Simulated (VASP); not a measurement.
# BAs: gap renormalisation by q mesh

BAs, F-43m (no. 216), 2 atoms in the cell. LDA, electron-phonon self-energy by perturbation theory (Fan-Migdal and Debye-Waller); PAW potentials As, B (LDA set).

Variation: series of q meshes; Supercell: 2 × 2 × 2.

## Input

INCAR.step1:
```
SYSTEM = BAs
PREC = Accurate ; ENCUT = 420
EDIFF = 1E-8 ; LREAL = .False.
LASPH = .True. ; LWAVE = .False.
LCHARG = .False. ; ALGO = Normal
NELM = 100 ; ISMEAR = 0
SIGMA = 0.01 ; EFERMI = MIDGAP
GGA = CA ; IBRION = 2
ISIF = 3 ; NSW = 60
EDIFFG = -0.001
```

INCAR.step2, as INCAR.step1 but for:
```
- IBRION = 2
- ISIF = 3
- NSW = 60
- EDIFFG = -0.001
+ LEPSILON = .True.
```

INCAR.step3:
```
SYSTEM = BAs
PREC = Accurate ; ENCUT = 420
EDIFF = 1E-6 ; LREAL = .False.
LASPH = .True. ; LWAVE = .False.
LCHARG = .False. ; ALGO = Normal
NELM = 100 ; ISMEAR = 0
SIGMA = 0.01 ; EFERMI = MIDGAP
GGA = CA ; IBRION = 6
NFREE = 2 ; POTIM = 0.015
NSW = 1 ; ELPH_POT_GENERATE = .True.
ELPH_POT_LATTICE = 0.0000000000 2.3712450240 2.3712450240 2.3712450240 0.0000000000 2.3712450240 2.3712450240 2.3712450240 0.0000000000 ; PHON_DIELECTRIC = 9.67555 0.00000 0.00000 0.00000 9.67555 0.00000 0.00000 0.00000 9.67555
PHON_BORN_CHARGES = 0.55872 0.00000 0.00000 0.00000 0.55872 0.00000 0.00000 0.00000 0.55872 -0.55872 0.00000 0.00000 0.00000 -0.55872 0.00000 0.00000 0.00000 -0.55872 ; KPAR = 4
```

INCAR.step4:
```
SYSTEM = BAs
ALGO = Normal
EDIFF = 1E-8
EFERMI = MIDGAP
ELPH_IGNORE_IMAG_PHONONS = .True.
ELPH_MODE = RENORM
ELPH_NBANDS = -2
ELPH_SELFEN_DELTA = 0.01
ELPH_SELFEN_TEMPS = 0
ENCUT = 420
GGA = CA
ISMEAR = 0
KPAR = 8
LASPH = .True.
LCHARG = .False.
LREAL = .False.
LWAVE = .False.
NELM = 100
PREC = Accurate
SIGMA = 0.01
```

KPOINTS.step1:
```
k-points
0
Gamma
  11 11 11
```

KPOINTS.step2:
```
k-points
0
Gamma
  12 12 12
```

KPOINTS.step3:
```
Automatic mesh
0
Gamma
  3 3 3
  0 0 0
```

KPOINTS.step4:
```
k-points
0
Gamma
  7 7 7
```

KPOINTS_ELPH.step4:
```
Automatic mesh
0
Gamma
  4 4 4
  0 0 0
```

KPOINTS_ELPH.step5:
```
Automatic mesh
0
Gamma
  6 6 6
  0 0 0
```

KPOINTS_ELPH.step6:
```
Automatic mesh
0
Gamma
  7 7 7
  0 0 0
```

KPOINTS_ELPH.step7:
```
Automatic mesh
0
Gamma
  9 9 9
  0 0 0
```

KPOINTS_ELPH.step8:
```
Automatic mesh
0
Gamma
  11 11 11
  0 0 0
```

POSCAR.step1:
```
BAs
1.0
    0.0000000000      2.3885000000      2.3885000000
    2.3885000000      0.0000000000      2.3885000000
    2.3885000000      2.3885000000      0.0000000000
As B
1 1
Direct
    0.7500000000      0.7500000000      0.7500000000
    0.0000000000      0.0000000000      0.0000000000
```

POSCAR.step2:
```
As B
 1.0000000000000000
    -0.0000000000000000    2.3712450239933722    2.3712450239933722
     2.3712450239933722   -0.0000000000000000    2.3712450239933722
     2.3712450239933722    2.3712450239933722   -0.0000000000000000
 As  B
   1   1
Direct
  0.7500000000000000  0.7500000000000000  0.7499999999999999
  0.0000000000000000  0.0000000000000000 -0.0000000000000000
```

POSCAR.step3:
```
As B
 1.0000000000000000
     0.0000000000000000    4.7424900479867445    4.7424900479867445
     4.7424900479867445    0.0000000000000000    4.7424900479867445
     4.7424900479867445    4.7424900479867445    0.0000000000000000
 As  B
   8   8
Direct
  0.3750000000000000  0.3750000000000000  0.3749999999999999
  0.3749999999999999  0.3749999999999999  0.8750000000000001
  0.3750000000000001  0.8750000000000000  0.3749999999999999
  0.3749999999999998  0.8749999999999998  0.8750000000000002
  0.8750000000000000  0.3750000000000001  0.3749999999999999
  0.8750000000000000  0.3749999999999999  0.8750000000000001
  0.8750000000000000  0.8750000000000000  0.3749999999999999
  0.8750000000000003  0.8750000000000003  0.8749999999999997
  0.0000000000000000  0.0000000000000000 -0.0000000000000000
  0.0000000000000000  0.0000000000000000  0.4999999999999999
  0.0000000000000001  0.5000000000000001 -0.0000000000000001
  0.0000000000000000  0.4999999999999999  0.4999999999999999
  0.5000000000000001  0.0000000000000001 -0.0000000000000001
  0.4999999999999999  0.0000000000000000  0.4999999999999999
  0.5000000000000001  0.5000000000000001 -0.0000000000000002
  0.5000000000000001  0.5000000000000001  0.4999999999999998
```

Commands (each step's output is kept before the next begins):
```
cat potpaw_LDA.64/As/POTCAR potpaw_LDA.64/B/POTCAR > POTCAR
cp INCAR.step1 INCAR
cp KPOINTS.step1 KPOINTS
cp POSCAR.step1 POSCAR
mpirun -np 8 vasp_std > vasp.out
cp CONTCAR POSCAR
cp INCAR.step2 INCAR
cp KPOINTS.step2 KPOINTS
cp POSCAR.step2 POSCAR
mpirun -np 8 vasp_std > vasp.out
cp INCAR.step3 INCAR
cp KPOINTS.step3 KPOINTS
cp POSCAR.step3 POSCAR
mpirun -np 8 vasp_std > vasp.out
cp CONTCAR_ELPH POSCAR
cp INCAR.step4 INCAR
cp KPOINTS.step4 KPOINTS
cp KPOINTS_ELPH.step4 KPOINTS_ELPH
mpirun -np 8 vasp_std > vasp.out
cp CONTCAR_ELPH POSCAR
cp KPOINTS_ELPH.step5 KPOINTS_ELPH
mpirun -np 8 vasp_std > vasp.out
cp CONTCAR_ELPH POSCAR
cp KPOINTS_ELPH.step6 KPOINTS_ELPH
mpirun -np 8 vasp_std > vasp.out
cp CONTCAR_ELPH POSCAR
cp KPOINTS_ELPH.step7 KPOINTS_ELPH
mpirun -np 8 vasp_std > vasp.out
cp CONTCAR_ELPH POSCAR
cp KPOINTS_ELPH.step8 KPOINTS_ELPH
mpirun -np 8 vasp_std > vasp.out
```

## Result

- Zero-point change of the fundamental gap on the finest mesh (meV): -95

Zero-point change of the gap by mesh:

| mesh | fundamental (meV) | gap on the mesh, without the coupling (eV) |
|---|---|---|
| 4x4x4 | -187.8 | 1.319 |
| 6x6x6 | -118.7 | 1.208 |
| 7x7x7 | -104.8 | 1.119 |
| 9x9x9 | -100.8 | 1.147 |
| 11x11x11 | -95.2 | 1.134 |

Limits: In a polar crystal the result changes slowly with the q mesh; points of the mesh where the interpolated phonons come out imaginary (near Gamma, with a small supercell) are skipped; the gap is that between points of the mesh, which can miss the true band edges, and the mesh isn't shown to be converged; the force constants come from a small supercell.

VASP 6.6.1 took 466 s on 8 cores (Intel Xeon Platinum 8259CL @ 2.50GHz (Skylake/Cascade Lake)), a shared host.
